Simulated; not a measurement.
TlCl in the rocksalt structure was relaxed with 5 functionals in a plane-wave code, cell and atoms free, the symmetry of the start kept (meshes: PBE 8×8×8, r2SCAN 6×6×6, PBEsol 6×6×6, LDA 6×6×6, HSE06 4×4×4). No spin polarisation and no zero-point or thermal motion; the cell was built from a prototype and may be hypothetical.

The PBE result:
```cif
data_structure
_symmetry_space_group_name_H-M 'Fm-3m'
_symmetry_Int_Tables_number 225
_cell_length_a 6.5314
_cell_length_b 6.5314
_cell_length_c 6.5314
_cell_angle_alpha 90.000
_cell_angle_beta 90.000
_cell_angle_gamma 90.000
_cell_volume 278.62
loop_
_atom_site_label
_atom_site_type_symbol
_atom_site_symmetry_multiplicity
_atom_site_Wyckoff_symbol
_atom_site_fract_x
_atom_site_fract_y
_atom_site_fract_z
_atom_site_occupancy
Tl1 Tl 4 a 0.00000 0.00000 0.00000 1
Cl1 Cl 4 b 0.50000 0.00000 0.00000 1
```

The symmetry is Fm-3m (No. 225, cubic); a = 6.531 Å in the conventional setting, 34.83 Å³ an atom. Tl is surrounded by 6 Cl at 3.27 Å; Cl is surrounded by 6 Tl at 3.27 Å.

Task: What lattice does LDA give?

Result: a = 6.199 Å; the volume differs by -14.5 % from PBE's. Tl is surrounded by 6 Cl at 3.10 Å; Cl is surrounded by 6 Tl at 3.10 Å.

Task: How does the cell change with PBEsol?

Result: a = 6.336 Å; the volume differs by -8.7 % from PBE's. Around Tl lie 6 Cl at 3.17 Å; around Cl lie 6 Tl at 3.17 Å.

Task: Held at the r2SCAN cell, what mean stress do LDA and PBE find, and does its sign point to their own minimum?

Result: Yes. LDA -2.49 GPa, and its relaxed volume is -10.5 % from r2SCAN's; PBE +0.93 GPa, and its relaxed volume is +4.7 % from r2SCAN's. Compression counts positive, so a positive stress asks for a larger cell.

Wall times with 2 atoms in the input: LDA single point, 1.8 s; PBE band structure, 2.6 s; PBEsol relaxation, 3.8 s; LDA relaxation, 4.5 s; r2SCAN relaxation, 8.4 s; PBE relaxation, 13 s; HSE06 relaxation, 55 s. They ran on 2 threads of Intel Xeon Platinum 8259CL (Skylake/Cascade Lake). Launch command: `dft run input.yaml --threads 2 --pin off --max-ram 2211MiB --backend cpu --events-out ev --progress --plain --runs-dir out`. The times give a sense of scale, and aren't a controlled comparison. The hosts were shared, and the program was a development build.
